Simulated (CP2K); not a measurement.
Crystal: BPt.

```xyz
2
Lattice="3.2035 0.0000 0.0000 -0.0384 3.2033 0.0000 -1.5826 -1.6016 2.2787" Properties=species:S:1:pos:R:3 pbc="T T T"
B     1.5826    1.6016    0.0000
Pt    0.0000    0.0000    0.0000
```

The cell was built by a generator and needn't be a form met in nature.

Base run:

```yaml
Program: CP2K 2026.2
Functional: BLYP
Dispersion: D4
Potentials_or_basis: GTH_POTENTIALS B GTH-BLYP-q3, Pt GTH-PBE-q18; TZVP-MOLOPT-PBE-GTH basis
Density_cutoff: 6123 eV
k_mesh: 12 × 12 × 12
Occupations: fermi-dirac, width 0.05 eV
Spin: no spin polarisation
```

Its results: band gap on the k mesh none (metal or under the smearing width); pressure -2.0 GPa.

Q: After a change of settings the same cell gave: band gap on the k mesh none (metal or under the smearing width); pressure 10.8 GPa. Which change was it?
A. dispersion from D4 to D3(BJ)+ATM
B. dispersion from D4 to D3
C. dispersion from D4 to D3(BJ)
D. dispersion from D4 to none

A: D.

Dispersion adds attraction, which lowers the pressure at fixed volume and, as a term added to the energy, leaves the levels alone.

Caveats: the potentials were made for another functional, which shifts forces and pressure; the basis of atomic orbitals isn't converged, which shifts pressures, moduli and gaps; pairwise dispersion overbinds metals, which lowers pressure and volume (some runs).

Cost: 5 timed runs behind this (inputs of 2 atoms) took 2.1 to 2.7 min of wall time each (median 2.1 min), on one thread of Arm Neoverse V2. For example: BLYP single point, 2.1 min; BLYP+D3 single point, 2.1 min; BLYP+D3(BJ) single point, 2.1 min; BLYP+D4 single point, 2.2 min. Launch command: `OMP_NUM_THREADS=1 cp2k.psmp -i bpt_scf.inp -o bpt_scf.out`. This isn't a like-for-like benchmark. The hosts were shared with other jobs.
